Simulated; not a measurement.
ThCr2Si2-type LuNi₂Si₂

The computed numbers are results of r²SCAN, scalar-relativistic (collinear spin) in a plane-wave PAW code at 500 eV, Γ-centred 10×10×10 mesh, 0.05 eV Gaussian smearing. The datasets are the program's generated set soft_2.

```yaml
crystal:
  lattice:
    - [-1.94267, 1.94267, 4.72437]
    - [1.94267, -1.94267, 4.72437]
    - [1.94267, 1.94267, -4.72437]
  atoms:
    - { symbol: Lu, position: [0.00000, 0.00000, 0.00000] }
    - { symbol: Ni, position: [0.75000, 0.25000, 0.50000] }
    - { symbol: Ni, position: [0.25000, 0.75000, 0.50000] }
    - { symbol: Si, position: [0.37462, 0.37462, 0.00000] }
    - { symbol: Si, position: [0.62538, 0.62538, 0.00000] }
```

The start was a prototype's sites filled with these elements; the Crystallography Open Database holds the compound in this structure.

Magnetic state: weakly polarised, site spin moments Ni 0.06 μB.

Path: Γ–X–P–N–Γ–M–S | S0–Γ | X–R | G–M, with Γ = (0.000, 0.000, 0.000), X = (0.000, 0.000, 0.500), P = (0.250, 0.250, 0.250), N = (0.000, 0.500, 0.000), M = (0.500, 0.500, -0.500), S = (0.292, 0.708, -0.292), S0 = (-0.292, 0.292, 0.292), R = (-0.085, 0.085, 0.500), G = (0.500, 0.500, -0.085) in reciprocal vectors of the calculation's cell.

Question: Is it a metal or an insulator, and if it has a gap, where are the band edges on this path?

Answer: A metal: bands cross the Fermi level.

Bands as a text map, energy in eV from the Fermi level (dashes), each leg drawn with the same width, + spin up, o spin down, # both:
```
  3.71 |o   # ##           #  #     oo  +##+#  o##  ###   #o#####o    #    ++
  3.43 |+     # ##             o#   ++#########+##   o#    +     +####o#   ##
  3.14 |  o  #    #         #o +         o# #####    +                +##### 
  2.86 |  +        ##oo##o   # #         +    ##  ##                   #o o  
  2.57 |             ++  +# #   #       #    #      #  #                # #  
  2.29 | #                 #  #  #     #          ##+   o               #    
  2.00 |o                     +   #oo##       #  #      +#oo             #   
  1.71 |+                    o     #+           #    #    #+             +   
  1.43 |                    ## #  o           ##         #             #     
  1.14 | #                 o    #o+          #  #     o                 # #  
  0.86 |                   #  #  +          #         + #                # o 
  0.57 |  o               #              ### o####     o              #   #+#
  0.29 |  +               +    o        #  ##+         #               ##  ##
  0.00 |---#o------------#-----##o----o#--#------###-o#-#----------oo#-------
 -0.29 |   o##oooooooooo#   ###+#+o  #+  #    o######+      oooo###++ ##     
 -0.57 |###++++#####++++   #     ####       o#+     +#   ##################  
 -0.86 |#+#               #        +########+        +### ##         ##    ##
 -1.14 |   ##            #           o#####+#o        #         o####      #+
 -1.43 |###  #####o    o#######################        #o#######+    #    ###
 -1.71 |################+      oo#####       +##o       ###################  
 -2.00 |#######++++    ###############         ###oo o######++++########+#   
 -2.29 | # +##           o######+     ##     o#########                 ##o  
 -2.57 |#o   +################o  o#######o  #+   o  o#o ################o +# 
 -2.86 |o+  o#######++++      +###  o   o################  o############+####
 -3.14 |+#######################+###+#####oo#o##+ oo##++###+#######++ ####o#o
 -3.43 |#+#  o#############++####+ +##+++++++# o##++  ## ++##########o  #o#++
 -3.71 |#####+#  ####+  ##o o##oo##################### oo###         +## ####
 -4.00 | + # # ##         +#+  ++ #            ######+#++#  ######o    ###   
        Γ      X      P      N      Γ      M      SS       ΓX      RG       M
```

No spin–orbit coupling, a notable omission for heavy elements. The run wasn't fully tested for a lower electronic state. So small a moment in a metal hangs on mesh and smearing, and semilocal functionals can overstate it, so the real crystal may have none. Site moments are of spin, integrated over atomic spheres.

Cost: the run behind this (5 atoms in its input, 2 SCF iterations) took 2 min on 4 threads of Arm Neoverse V1, with a peak memory of 1.6 GiB. Launch command: `dft run input.yaml --threads 4 --pin off --max-ram 8192MiB --backend cpu --events-out ev --progress --plain --runs-dir out`. The host was shared, and the program was a development build.
